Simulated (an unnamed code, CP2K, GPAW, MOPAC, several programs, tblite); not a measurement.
# What each method gives for SnI2 (3R-MoS2 type)

SnI2 in the 3R-MoS2 structure, relaxed with r2SCAN+rVV10 in the unnamed code, was computed with several methods. The symmetry is R3m (No. 160, trigonal); conventional cell a = 4.313 Å, c = 22.296 Å, 39.92 Å³ an atom. Sn is surrounded by 6 I at 3.21 Å; I is surrounded by 3 Sn at 3.21 Å. The cell comes from a prototype generator: it can be a known phase or a hypothetical one. Spin polarisation is off.

```
Sn I
1.0
     2.15671    1.24518    7.43193
    -2.15671    1.24518    7.43193
     0.00000   -2.49036    7.43193
Sn I
1 2
Direct
  0.00000 0.00000 0.00000
  0.42433 0.42433 0.42433
  0.24234 0.24234 0.24234
```

Gaps and times are for a single point on this cell; volume and bulk modulus come from each method's own relaxation or energy curve at fixed shape, which is too stiff where a cell has free coordinates or axes. Times are rough, from shared hosts (AMD EPYC 9R14), and each method has its own mesh and cell size. A double dagger marks a value from a curve with shape and coordinates held. PM6 (MOPAC), PM7 (MOPAC), GFN1-xTB (tblite), GFN2-xTB (tblite) treat a cluster of cells at its zone centre, which samples few k points: where these miss a band edge, the gap comes out too large for that reason alone. Gaps from k meshes are read at a limited set of points (mesh, symmetry points, PBE's band edges), so each method's own least gap may be somewhat smaller. xTB and the PM methods were fitted mostly to molecules, and can miss a solid's gap by electronvolts. Minimal bases can be far off for gaps. Curves at held shape can't give the bulk modulus of a layered or molecular crystal, so none is listed. GLLB-SC's gap includes the derivative discontinuity. d marks a direct gap, i an indirect one (no mark: not told apart), a dash a value that wasn't computed or didn't pass its checks.

```tsv
method	kind	gap (eV)	own volume (Å³/atom)	bulk modulus (GPa)	atoms computed	processor time
light PBE (260 eV and a coarse mesh)	light plane-wave	1.71 i	–	–	3	1.8 s
PBE/single zeta (GPAW)	small basis	1.77 i	–	–	3	–
GFN1-xTB (tblite)	tight binding	3.39	–	–	81	–
PM7 (MOPAC)	semi-empirical	6.64	36.82‡	–	81	–
PM6 (MOPAC)	semi-empirical	5.19	–	–	81	–
PBE	semilocal	1.69 i	–	–	3	13 s
PBE/SZV (CP2K)	small basis	1.90 i	–	–	3	–
GFN2-xTB (tblite)	tight binding	3.56	39.40‡	–	81	–
r2SCAN	semilocal	1.81 i	–	–	3	27 s
PBE/DZVP (CP2K)	small basis	1.68 i	42.44‡	–	3	–
GLLB-SC (GPAW)	model potential	2.68	–	–	3	–
```

Against r2SCAN (1.81 eV) and with closed or daggered gaps left aside, the nearest gap at the points sampled is that of PBE/single zeta (GPAW) (-0.04 eV) and the farthest that of PM7 (MOPAC) (+4.83 eV). r2SCAN is only a yardstick of convenience: semilocal gaps usually lie below measured ones, which GLLB-SC and hybrids aim to mend.

No spin-orbit coupling is included; it can move band edges with weight on the heavy atoms by tenths of an eV.
